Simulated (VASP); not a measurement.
# CdTe (F-43m) in VASP: a series of runs

Runs on CdTe. Level: PBEsol. Tasks: relaxation of cell and atoms.

All numbers are computed with VASP 6.6.1; they aren't measurements. Logs are shortened: lines on timing, memory, paths and dates and some standing lists are left out, and cuts for length are marked.

**1. The structure**

Symmetry: F-43m, No. 216, cubic system. The conventional cell has a = 6.410 Å, b = 6.410 Å, c = 6.410 Å, α = 90.00°, β = 90.00°, γ = 90.00°. Cd (site symmetry -43m) is surrounded by 4 Te at 2.78 Å. Te (site symmetry -43m) is surrounded by 4 Cd at 2.78 Å.

The cell was built by a generator and needn't be a form met in nature.

**2. Relaxation of cell and atoms, PBEsol**

Contents of INCAR:

```
SYSTEM = CdTe
PREC = Accurate ; ENCUT = 600
EDIFF = 1E-6 ; ISMEAR = 0
SIGMA = 0.03 ; LREAL = .FALSE.
LASPH = .TRUE. ; NELM = 80
ALGO = Normal ; ISIF = 3
LWAVE = .FALSE. ; LCHARG = .FALSE.
GGA = PS ; IBRION = 2
NSW = 90 ; EDIFFG = -0.01
KPAR = 2
```

Contents of KPOINTS:

```
Automatic mesh
0
G
  10 10 10
  0 0 0
```

Contents of POSCAR:

```
CdTe
1.0
    0.0000000000      3.2050000000      3.2050000000
    3.2050000000      0.0000000000      3.2050000000
    3.2050000000      3.2050000000      0.0000000000
Cd Te
1 1
Direct
    0.0000000000      0.0000000000      0.0000000000
    0.2500000000      0.2500000000      0.2500000000
```

Potentials or basis: VASP PAW PBE potentials, release 64 (Cd, Te).

Started as:

```
> cat potpaw_PBE.64/Cd/POTCAR potpaw_PBE.64/Te/POTCAR > POTCAR
> mpirun -np 2 vasp_std > vasp.out
```

OUTCAR:

```text
SYSTEM = CdTe
   PREC = Accurate
   ENCUT = 600
   EDIFF = 1E-6
   ISMEAR = 0
   LREAL = .FALSE.
   LASPH = .TRUE.
   NELM = 80
   ISIF = 3
   GGA = PS
   IBRION = 2
   NSW = 90
   EDIFFG = -0.01

 ion  position               nearest neighbor table
   1  0.000  0.000  0.000-   2 2.78   2 2.78   2 2.78   2 2.78
   2  0.250  0.250  0.250-   1 2.78   1 2.78   1 2.78   1 2.78

  LATTYP: Found a face centered cubic cell.
 ALAT       =     6.4100000000

  Lattice vectors:

 A1 = (   0.0000000000,   3.2050000000,   3.2050000000)
 A2 = (   3.2050000000,   0.0000000000,   3.2050000000)
 A3 = (   3.2050000000,   3.2050000000,   0.0000000000)

Analysis of symmetry for initial positions (statically):
=====================================================================
 Subroutine PRICEL returns:
 Original cell was already a primitive cell.

 Routine SETGRP: Setting up the symmetry group for a
 face centered cubic supercell.

 Subroutine GETGRP returns: Found 24 space group operations
 (whereof 24 operations were pure point group operations)
 out of a pool of 48 trial point group operations.

The static configuration has the point symmetry T_d .

Analysis of symmetry for dynamics (positions and initial velocities):
=====================================================================
 Subroutine PRICEL returns:
 Original cell was already a primitive cell.

 Routine SETGRP: Setting up the symmetry group for a
 face centered cubic supercell.

 Subroutine GETGRP returns: Found 24 space group operations
 (whereof 24 operations were pure point group operations)
 out of a pool of 48 trial point group operations.

The dynamic configuration has the point symmetry T_d .

 Subroutine INISYM returns: Found 24 space group operations
 (whereof 24 operations are pure point group operations),
 and found     1 'primitive' translations

----------------------------------------------------------------------------------------

                                     Primitive cell

  volume of cell :      65.8437

  direct lattice vectors                    reciprocal lattice vectors
     0.000000000  3.205000000  3.205000000    -0.156006240  0.156006240  0.156006240
     3.205000000  0.000000000  3.205000000     0.156006240 -0.156006240  0.156006240
     3.205000000  3.205000000  0.000000000     0.156006240  0.156006240 -0.156006240

  length of vectors
     4.532554467  4.532554467  4.532554467     0.270210734  0.270210734  0.270210734

  position of ions in fractional coordinates (direct lattice)
     0.000000000  0.000000000  0.000000000
     0.250000000  0.250000000  0.250000000

  ion indices of the primitive-cell ions
   primitive index   ion index
                 1           1
                 2           2

----------------------------------------------------------------------------------------

 KPOINTS: Automatic mesh

Automatic generation of k-mesh.
 Grid dimensions read from file:
 generate k-points for:   10   10   10

 Generating k-lattice:

  Cartesian coordinates                     Fractional coordinates (reciprocal lattice)
    -0.015600624  0.015600624  0.015600624     0.100000000  0.000000000  0.000000000
     0.015600624 -0.015600624  0.015600624     0.000000000  0.100000000  0.000000000
     0.015600624  0.015600624 -0.015600624     0.000000000  0.000000000  0.100000000

  Length of vectors
     0.027021073  0.027021073  0.027021073

  Shift w.r.t. Gamma in fractional coordinates (k-lattice)
     0.000000000  0.000000000  0.000000000

 Subroutine IBZKPT returns following result:
 ===========================================

 Found     47 irreducible k-points:

 Following reciprocal coordinates:
            Coordinates               Weight
  0.000000  0.000000  0.000000      1.000000
  0.100000  0.000000  0.000000      8.000000
  0.200000  0.000000  0.000000      8.000000
  0.300000  0.000000  0.000000      8.000000
  0.400000  0.000000  0.000000      8.000000
  0.500000  0.000000  0.000000      4.000000
[... 16 lines left out ...]
  0.300000  0.300000  0.000000      6.000000
  0.400000  0.300000  0.000000     24.000000
 [... further k-points ...]
   k-points           NKPTS =     47   k-points in BZ     NKDIM =     47   number of bands    NBANDS=     13
   number of dos      NEDOS =    301   number of ions     NIONS =      2
   total plane-waves  NPLWV =  46656
   dimension x,y,z NGX =    36 NGY =   36 NGZ =   36
   dimension x,y,z NGXF=    72 NGYF=   72 NGZF=   72
   ions per type =               1   1
   NGX,Y,Z   is equivalent  to a cutoff of  13.20, 13.20, 13.20 a.u.
   NGXF,Y,Z  is equivalent  to a cutoff of  26.41, 26.41, 26.41 a.u.
 SYSTEM =  CdTe
   PREC   = accura    normal or accurate (medium, high low for compatibility)
   ISTART =      0    job   : 0-new  1-cont  2-samecut
   ICHARG =      2    charge: 1-file 2-atom 10-const
   ISPIN  =      1    spin polarized calculation?
   LNONCOLLINEAR =      F non collinear calculations
   LSORBIT =      F    spin-orbit coupling
   LASPH  =      T    aspherical Exc in radial PAW
   ENCUT  =  600.0 eV  44.10 Ry    6.64 a.u.   9.05  9.05  9.05*2*pi/ulx,y,z
   NELM   =     80;   NELMIN=  2; NELMDL= -5     # of ELM steps
   EDIFF  = 0.1E-05   stopping-criterion for ELM
   LREAL  =      F    real-space projection
   EDIFFG = -.1E-01   stopping-criterion for IOM
   NSW    =     90    number of steps for IOM
   IBRION =      2    ionic relax: 0-MD 1-quasi-New 2-CG
   NFREE  =      1    steps in history (QN), initial steepest desc. (CG)
   ISIF   =      3    stress and relaxation
   ISYM   =      2    0-nonsym 1-usesym 2-fastsym
   POTIM  = 0.5000    time-step for ionic-motion
   TEBEG  =    0.0;   TEEND  =   0.0 temperature during run
   PSTRESS=    0.0 pullay stress
   NELECT =      18.0000    total number of electrons
   NUPDOWN=      -1.0000    fix difference up-down
   EMIN   =  10.00;   EMAX   =-10.00  energy-range for DOS
   EFERMI =   0.00;   METHOD = LEGACY
   ISMEAR =     0;   SIGMA  =   0.03  broadening in eV -4-tet -1-fermi 0-gaus
   EFERMI_NEDOS =   21; number of points for ismear=-14 and -15
   IALGO  =     38    algorithm
   IMIX   =      4    mixing-type and parameters
     AMIX     =   0.40;   BMIX     =  1.00
     AMIX_MAG =   1.60;   BMIX_MAG =  1.00
  volume/ion in A,a.u.               =      32.92       222.17
  Fermi-wavevector in a.u.,A,eV,Ry     =   1.062497  2.007828 15.359610  1.128899
  Thomas-Fermi vector in A             =   2.197950
   LORBIT       =      0    0 simple, 1 ext, 2 COOP (PROOUT), +10 PAW based schemes
   GGA     = PS    functional components
   LHFCALC =     F    Hartree Fock is set to
   AEXX    =    0.0000 exact exchange contribution
   IVDW    =     0    specifies the selected vdW correction
   LEPSILON=     F    determine dielectric tensor
   LRPA    =     F    only Hartree local field effects (RPA)
 conjugate gradient relaxation of ions
 non-spin polarized calculation
 Gauss-broadening in eV      SIGMA  =   0.03
  energy-cutoff  :      600.00
  volume of cell :       65.84
 maximum number of plane-waves:      2210
   NGX = 19   NGY = 19   NGZ = 19

--------------------------------------- Ionic step        1  -------------------------------------------

 number of electron      17.9999995 magnetization

 Free energy of the ion-electron system (eV)
  ---------------------------------------------------
  ext. energy  EPLUGINS =         0.00000000
  ---------------------------------------------------
  free energy    TOTEN  =        -5.47518592 eV

  energy without entropy =       -5.47518592  energy(sigma->0) =       -5.47518592

------------------------ aborting loop because EDIFF is reached ----------------------------------------

  FORCE on cell =-STRESS in cart. coord.  units (eV):
  Direction    XX          YY          ZZ          XY          YZ          ZX
  --------------------------------------------------------------------------------------
  -------------------------------------------------------------------------------------
  Total        0.7446421      0.7446421      0.7446421     -0.0000000      0.0000000      0.0000000
  in kB       18.1194111     18.1194111     18.1194111     -0.0000000      0.0000000      0.0000000
  external PRESSURE =      18.1194111 kB  Pullay stress =       0.0000000 kB
[... 57 lines left out ...]
  energy  without entropy=       -5.4881072837  energy(sigma->0) =       -5.48810728

--------------------------------------- Ionic step        3  -------------------------------------------

 number of electron      17.9999998 magnetization

 Free energy of the ion-electron system (eV)
  ---------------------------------------------------
  ext. energy  EPLUGINS =         0.00000000
  ---------------------------------------------------
  free energy    TOTEN  =        -5.48971184 eV

  energy without entropy =       -5.48971184  energy(sigma->0) =       -5.48971184

 E-fermi :   2.2718     XC(G=0):  -8.7513

 val. band max:        2.1498018085   @ k =   0.0000   0.0000   0.0000
 cond. band min:       2.7926176422   @ k =   0.0000   0.0000   0.0000
 fundamental gap:      0.6428158337
 Fermi energy:         2.2718298001

 k-point     1 :       0.0000    0.0000    0.0000
  band No.  band energies     occupation
      1      -9.0241      2.00000
      2      -6.0817      2.00000
      3      -6.0817      2.00000
      4      -6.0817      2.00000
      5      -5.8216      2.00000
      6      -5.8216      2.00000
      7       2.1498      2.00000
      8       2.1498      2.00000
      9       2.1498      2.00000
     10       2.7926      0.00000
     11       6.7010      0.00000
     12       6.7010      0.00000
     13       6.7010      0.00000
[... 353 lines left out ...]
 k-point    24 :       0.4000    0.3000    0.0000
  band No.  band energies     occupation
      1      -8.6003      2.00000
      2      -5.9680      2.00000
      3      -5.9590      2.00000
      4      -5.9000      2.00000
      5      -5.7989      2.00000
      6      -5.5738      2.00000
      7      -1.5423      2.00000
      8       0.4489      2.00000
      9       0.6298      2.00000
     10       4.9289      0.00000
     11       5.4007      0.00000
     12       8.7875      0.00000
     13       9.5271      0.00000

 [... further k-points ...]

------------------------ aborting loop because EDIFF is reached ----------------------------------------

  FORCE on cell =-STRESS in cart. coord.  units (eV):
  Direction    XX          YY          ZZ          XY          YZ          ZX
  --------------------------------------------------------------------------------------
  -------------------------------------------------------------------------------------
  Total       -0.0021553     -0.0021553     -0.0021553      0.0000000      0.0000000      0.0000000
  in kB       -0.0504004     -0.0504004     -0.0504004      0.0000000      0.0000000      0.0000000
  external PRESSURE =      -0.0504004 kB  Pullay stress =       0.0000000 kB
[... 17 lines left out ...]
  FREE ENERGIE OF THE ION-ELECTRON SYSTEM (eV)
  ---------------------------------------------------
  free  energy   TOTEN  =        -5.4897118416 eV

  energy  without entropy=       -5.4897118416  energy(sigma->0) =       -5.48971184

 reached required accuracy - stopping structural energy minimisation
```

Run time: 23 s. Hardware: 2 MPI ranks of Intel Xeon 6975P-C (Granite Rapids), shared host; peak memory 0.24 GiB.

What came out:

* Free energy: -5.4897 eV
* Relaxed volume: 34.26 Å³/atom
* Relaxed cell: a = 4.593 Å, b = 4.593 Å, c = 4.593 Å, α = 60.00°, β = 60.00°, γ = 60.00°
* Space group after relaxing (to 0.05 Å): F-43m (No. 216)
* Energy gained by relaxing: 7.3 meV/atom
* Ionic steps: 3
* Pressure after relaxing: 0.0 GPa
* Band gap on the k mesh: 0.64 eV, direct

The path:
```csv
step,energy change (eV),largest force (eV/Å),pressure (GPa),volume (Å³)
1,0.0000,0.0000,1.81,65.84
2,-0.0129,0.0000,-0.54,69.46
3,-0.0145,0.0000,-0.01,68.52
```

Final structure:
```
Cd Te
1.0
     0.00000    3.24777    3.24777
     3.24777    0.00000    3.24777
     3.24777    3.24777    0.00000
Cd Te
1 1
Direct
  0.00000 0.00000 0.00000
  0.25000 0.25000 0.25000
```

Levels at points of the mesh, in eV from the valence-band top:
```tsv
k point	band 5	band 6	band 7	band 8	band 9	band 10	band 11	band 12	band 13
(0.00, 0.00, 0.00)	-7.97	-7.97	0.00	0.00	0.00	0.64	4.55	4.55	4.55
(0.50, 0.00, 0.00)	-7.96	-7.63	-4.44	-0.77	-0.77	1.73	5.13	5.13	6.93
(0.50, 0.50, 0.00)	-7.94	-7.50	-4.32	-1.86	-1.86	2.51	2.60	8.69	9.04
```

Caveat: the PAW data sets were made with another functional, which shifts forces and pressure a little; spin-orbit coupling is left out, which moves the levels of the heavy elements. A hybrid or GW would open this gap; PBEsol tends to underestimate it.

**3. Relaxation of cell and atoms, PBEsol**

This run uses another cell than the first one, of 34.26 Å³/atom, 1.041 times its volume.

Contents of INCAR:

```
SYSTEM = CdTe
PREC = Accurate ; ENCUT = 600
EDIFF = 1E-7 ; ISMEAR = 0
SIGMA = 0.03 ; LREAL = .FALSE.
LASPH = .TRUE. ; NELM = 80
ALGO = Normal ; ISIF = 3
LWAVE = .FALSE. ; LCHARG = .FALSE.
GGA = PS ; IBRION = 2
NSW = 90 ; EDIFFG = -0.005
KPAR = 2
```

KPOINTS is that of step 2.

Contents of POSCAR:

```
CdTe                                    
1.0
   -0.0000000000      3.2477704860      3.2477704860
    3.2477704860     -0.0000000000      3.2477704860
    3.2477704860      3.2477704860      0.0000000000
  Cd              Te            
     1     1
Direct
     0.0000000000000000    0.0000000000000000    0.0000000000000000
     0.2500000000000000    0.2500000000000000    0.2500000000000000
```

Potentials or basis: VASP PAW PBE potentials, release 64 (Cd, Te).

Started as:

```
> cat potpaw_PBE.64/Cd/POTCAR potpaw_PBE.64/Te/POTCAR > POTCAR
> mpirun -np 2 vasp_std > vasp.out
```

Wall time 12 s (2 MPI ranks of Intel Xeon 6975P-C (Granite Rapids), shared host); peak memory 0.26 GiB.

Results (log left out):

* Free energy: -5.4904 eV
* Pressure after relaxing: 0.0 GPa
* Band gap on the k mesh: 0.64 eV, direct

Final structure:
```
CELL_PARAMETERS angstrom
0.00000 3.24777 3.24777
3.24777 0.00000 3.24777
3.24777 3.24777 0.00000
ATOMIC_POSITIONS crystal
Cd 0.00000 0.00000 0.00000
Te 0.25000 0.25000 0.25000
```

Levels at points of the mesh, in eV from the valence-band top:
```
           k point  band 6  band 7  band 8  band 9  band 10  band 11  band 12  band 13
(0.00, 0.00, 0.00)   -7.97    0.00    0.00    0.00     0.64     4.55     4.55     4.55
(0.50, 0.00, 0.00)   -7.63   -4.44   -0.77   -0.77     1.73     5.13     5.13     6.93
(0.50, 0.50, 0.00)   -7.50   -4.32   -1.86   -1.86     2.51     2.60     8.69     9.04
```

Caveat: the relaxation stopped at its first step, so nothing moved; the PAW data sets were made with another functional, which shifts forces and pressure a little; spin-orbit coupling is left out, which moves the levels of the heavy elements.

**4. Relaxation of cell and atoms, PBEsol**

Contents of INCAR:

```
SYSTEM = CdTe
PREC = Accurate
ENCUT = 600
EDIFF = 1E-6
ISMEAR = 0
SIGMA = 0.03
LREAL = .False.
LASPH = .True.
NELM = 80
ALGO = Normal
ISIF = 3
LWAVE = .False.
LCHARG = .False.
GGA = PS
IBRION = 2
NSW = 90
EDIFFG = -0.01
```

Contents of KPOINTS:

```
regular mesh
0
Gamma
  10 10 10
  0 0 0
```

Contents of POSCAR:

```
CdTe
1.0
    0.0000000000      3.2050000000      3.2050000000
    3.2050000000      0.0000000000      3.2050000000
    3.2050000000      3.2050000000      0.0000000000
Cd Te
1 1
Direct
    0.0000000000      0.0000000000      0.0000000000
    0.2500000000      0.2500000000      0.2500000000
```

Started as:

```
> cat potpaw_PBE.64/Cd/POTCAR potpaw_PBE.64/Te/POTCAR > POTCAR
> mpirun -np 1 vasp_std > vasp.out
```

Wall time 36 s (1 thread of Intel Xeon 6975P-C (Granite Rapids), shared host); peak memory 0.25 GiB.

Results (log left out):

```yaml
Free_energy: -5.4897 eV
Relaxed_volume: 34.26 Å³/atom
Relaxed_cell: a = 4.593 Å, b = 4.593 Å, c = 4.593 Å, α = 60.00°, β = 60.00°, γ = 60.00°
Space_group_after_relaxing_to_0.05_Å: F-43m (No. 216)
Energy_gained_by_relaxing: 7.3 meV/atom
Ionic_steps: 3
Pressure_after_relaxing: 0.0 GPa
Band_gap_on_the_k_mesh: 0.64 eV, direct
```

Step by step:
```csv
step,energy change (eV),largest force (eV/Å),pressure (GPa),volume (Å³)
1,0.0000,0.0000,1.81,65.84
2,-0.0129,0.0000,-0.54,69.46
3,-0.0145,0.0000,-0.01,68.52
```

Final structure:
```xyz
2
Lattice="0.0000 3.2478 3.2478 3.2478 0.0000 3.2478 3.2478 3.2478 0.0000" Properties=species:S:1:pos:R:3 pbc="T T T"
Cd    0.0000    0.0000    0.0000
Te    1.6239    1.6239    1.6239
```

Levels at points of the mesh, in eV from the valence-band top:
```csv
k point,band 7,band 8,band 9,band 10,band 11,band 12
"(0.00, 0.00, 0.00)",0.00,0.00,0.00,0.64,4.55,4.55
"(0.50, 0.00, 0.00)",-4.44,-0.77,-0.77,1.73,5.13,5.13
"(0.50, 0.50, 0.00)",-4.32,-1.86,-1.86,2.51,2.60,8.69
```

Caveat: the PAW data sets were made with another functional, which shifts forces and pressure a little; spin-orbit coupling is left out, which moves the levels of the heavy elements.

**5. Relaxation of cell and atoms, PBEsol**

This run uses another cell than the first one, of 34.26 Å³/atom, 1.041 times its volume.

INCAR, as its differences from that of step 4:

```diff
@@ -3,3 +3,3 @@
 ENCUT = 600
-EDIFF = 1E-6
+EDIFF = 1E-7
 ISMEAR = 0
@@ -16,2 +16,2 @@
 NSW = 90
-EDIFFG = -0.01
+EDIFFG = -0.005
```

KPOINTS is that of step 4.

Contents of POSCAR:

```
CdTe                                    
1.0
   -0.0000000000      3.2477704861      3.2477704861
    3.2477704861      0.0000000000      3.2477704861
    3.2477704861      3.2477704861      0.0000000000
  Cd              Te            
     1     1
Direct
     0.0000000000000000    0.0000000000000000    0.0000000000000000
     0.2500000000000000    0.2500000000000000    0.2500000000000000
```

Started as:

```
> cat potpaw_PBE.64/Cd/POTCAR potpaw_PBE.64/Te/POTCAR > POTCAR
> mpirun -np 1 vasp_std > vasp.out
```

Run time: 22 s. Hardware: 1 thread of Intel Xeon 6975P-C (Granite Rapids), shared host; peak memory 0.27 GiB.

It converged, with:

```yaml
Free_energy: -5.4904 eV
Pressure_after_relaxing: 0.0 GPa
Band_gap_on_the_k_mesh: 0.64 eV, direct
```

Final structure:
```yaml
crystal:
  lattice:
    - [0.00000, 3.24777, 3.24777]
    - [3.24777, 0.00000, 3.24777]
    - [3.24777, 3.24777, 0.00000]
  atoms:
    - { symbol: Cd, position: [0.00000, 0.00000, 0.00000] }
    - { symbol: Te, position: [0.25000, 0.25000, 0.25000] }
```

Levels at points of the mesh, in eV from the valence-band top:
```csv
k point,band 7,band 8,band 9,band 10,band 11,band 12
"(0.00, 0.00, 0.00)",0.00,0.00,0.00,0.64,4.55,4.55
"(0.50, 0.00, 0.00)",-4.44,-0.77,-0.77,1.73,5.13,5.13
"(0.50, 0.50, 0.00)",-4.32,-1.86,-1.86,2.51,2.60,8.69
```

Caveat: the relaxation stopped at its first step, so nothing moved; the PAW data sets were made with another functional, which shifts forces and pressure a little; spin-orbit coupling is left out, which moves the levels of the heavy elements.
